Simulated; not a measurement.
A 6-atom cell of SrCaF4 built on the fluorite structure (relaxed group P4/mmm) at its r2SCAN geometry, run at 2 levels of theory. (Calculated; non-magnetic; the phase may be known or hypothetical.)

The PBE+SOC input:
```yaml
crystal:
  lattice:
    - [3.96330769, 0.0, 0.0]
    - [0.0, 3.96330769, 0.0]
    - [0.0, 0.0, 5.646521834]
  atoms:
    - { symbol: Sr, position: [0.0, 0.0, 0.0] }
    - { symbol: F, position: [0.0, 0.5, 0.7375874731] }
    - { symbol: F, position: [0.0, 0.5, 0.2624125269] }
    - { symbol: Ca, position: [0.5, 0.5, 0.5] }
    - { symbol: F, position: [0.5, 0.0, 0.2624125269] }
    - { symbol: F, position: [0.5, 0.0, 0.7375874731] }
kpoints:
  mp_grid: { grid: [6, 6, 4] }
  band_path:
    path:
      - [0.0, 0.0, 0.0]
      - [0.0, 0.5, 0.0]
      - [0.5, 0.5, 0.0]
      - [0.0, 0.0, 0.5]
      - [0.0, 0.5, 0.5]
      - [0.5, 0.5, 0.5]
    npoints: 1
hamiltonian:
  xc: pbe
scf:
  occupations: { method: fixed }
  n_extra_bands: 10
magnetization:
  noncollinear: true
  spin_orbit: true
output:
  forces: true
  stress: true
  eigenvalues: true
```

Main results, then, where recorded, the levels near the gap in eV from the Fermi energy (columns number the bands from 0), one row a point of the path (Γ, X, M, Z, R, A):
```
Crystal: 6 atoms, lattice volume = 88.694 Å³
Symmetry: 16 space group operations + 16 with time reversal
Magnetic group: BNS 123.340 (UNI 1000)
```
```
Basis set: ecut = 420 eV, 1731 PW (Γ)
Bands: 58, of which v1, the nominal top of the filled ones, is band 48 counted from 1 (47 counted from 0)
k-points: 30 of 144
Free energy (F): -8607.558031 eV
Fermi energy:    3.342551 eV
--- Forces (eV/Å), atoms counted from 1 ---
  atom   1  Sr      0.00000      0.00000      0.00000
  atom   2  F       0.00000      0.00000      0.02228
  atom   3  F       0.00000      0.00000    -0.02228
  atom   4  Ca      0.00000      0.00000      0.00000
  atom   5  F       0.00000      0.00000    -0.02228
  atom   6  F       0.00000      0.00000      0.02228
--- Stress (GPa, compression-positive) ---
        2.810827       0.000000       0.000000
        0.000000       2.810827       0.000000
        0.000000       0.000000       2.775244
  P = ⅓ Tr σ = 2.7990 GPa (27.990 kbar)
```
```tsv
band_38	band_39	band_40	band_41	band_42	band_43	band_44	band_45	band_46	band_47	band_48	band_49	band_50	band_51	band_52	band_53
-0.323	-0.323	-0.254	-0.254	-0.175	-0.175	-0.175	-0.175	-0.041	-0.041	6.988	6.988	8.229	8.229	9.299	9.299
-0.918	-0.918	-0.779	-0.779	-0.676	-0.676	-0.242	-0.242	-0.111	-0.111	8.424	8.424	9.322	9.322	9.366	9.366
-0.375	-0.375	-0.361	-0.361	-0.282	-0.282	-0.045	-0.045	0.000	0.000	7.793	7.793	8.387	8.387	9.572	9.572
-0.930	-0.930	-0.295	-0.295	-0.253	-0.253	-0.157	-0.157	-0.104	-0.104	8.153	8.153	8.754	8.754	9.256	9.256
-0.967	-0.967	-0.832	-0.832	-0.638	-0.638	-0.510	-0.510	-0.460	-0.460	9.153	9.153	9.319	9.319	9.591	9.591
-0.527	-0.527	-0.348	-0.348	-0.185	-0.185	-0.106	-0.106	-0.102	-0.102	8.259	8.259	8.544	8.544	9.434	9.434
```

The PBE+SOC gap is indirect, 6.99 eV (M to Γ), below the direct gap of 7.03 eV at Γ.

**Question.** Another run on the same cell gave
```
Basis set: ecut = 420 eV, 1731 PW (Γ)
Bands: 29, of which v1, the nominal top of the filled ones, is band 24 counted from 1 (23 counted from 0)
k-points: 18 of 64
hybrid outer 1: dexx = +2.377e-2 eV, tail = 3.93e-5 eV
hybrid outer 2: dexx = +1.366e-6 eV, tail = 1.83e-8 eV, Δε = 2.28e-3 eV, ΔF = 2.18e-3 eV/Å
Free energy (F): -8610.302900 eV
Fermi energy:    1.296018 eV
--- Forces (eV/Å), atoms counted from 1 ---
  atom   1  Sr      0.00000      0.00000      0.00000
  atom   2  F       0.00000      0.00000      0.03467
  atom   3  F       0.00000      0.00000    -0.03467
  atom   4  Ca      0.00000      0.00000      0.00000
  atom   5  F       0.00000      0.00000    -0.03467
  atom   6  F       0.00000      0.00000      0.03467
--- Stress (GPa, compression-positive) ---
        0.866130       0.000000       0.000000
        0.000000       0.866130       0.000000
        0.000000       0.000000       0.803384
  P = ⅓ Tr σ = 0.8452 GPa (8.452 kbar)
```
```tsv
band_19	band_20	band_21	band_22	band_23	band_24	band_25	band_26
-0.335	-0.190	-0.190	-0.188	-0.029	9.825	11.251	12.731
-0.935	-0.793	-0.697	-0.236	-0.094	11.525	12.297	12.782
-0.364	-0.364	-0.293	-0.018	0.000	10.731	11.524	13.006
-0.944	-0.268	-0.268	-0.119	-0.119	11.002	11.931	12.324
-0.997	-0.852	-0.646	-0.524	-0.467	12.585	12.781	12.952
-0.540	-0.323	-0.186	-0.113	-0.078	11.144	11.734	12.930
```
Which level of theory and mesh gave it?

**Answer.** It is PBE0, judged by the exchange loop and the size of the gap (a near hybrid could fit too), on 4×4×4; the blocks that differ from the first input, but for the band path:
```yaml
kpoints:
  mp_grid: { grid: [4, 4, 4] }
hamiltonian:
  xc: pbe0
scf:
  occupations: { method: fixed }
  n_extra_bands: 5
```
(magnetization left out)
PBE0 gives an indirect gap of 9.83 eV, from M to Γ; the least direct gap is 9.85 eV at Γ. The mean pressure at these positions is +0.8 GPa, compression counted positive. (The program warns that its thresholds are loose for a hybrid's stress.)

The hybrids run on coarser meshes, which limits their stresses and small splittings of levels.

Totals of different functionals, or with and without spin-orbit coupling, can't be compared.

Only the levels marked +SOC include spin-orbit coupling.

The meshes of the hybrids are coarse, so their gaps aren't converged to the digits shown.

Timing: 5 timed runs behind this (inputs of 6 atoms) needed 3.9 to 38 s of wall time each (median 19 s), on 2 threads of AMD EPYC 7R13 (Zen 3), plus one NVIDIA H100 GPU for 2 of the runs. For example: PBE band structure, 3.9 s on 2 threads; PBE relaxation, 12 s on 2 threads; r2SCAN relaxation, 19 s on 2 threads; PBE0 single point, 38 s on one NVIDIA H100 GPU, with 2 threads. The times give a sense of scale, and aren't a controlled comparison. The hosts were shared, so the times are rough. The program was a development build.
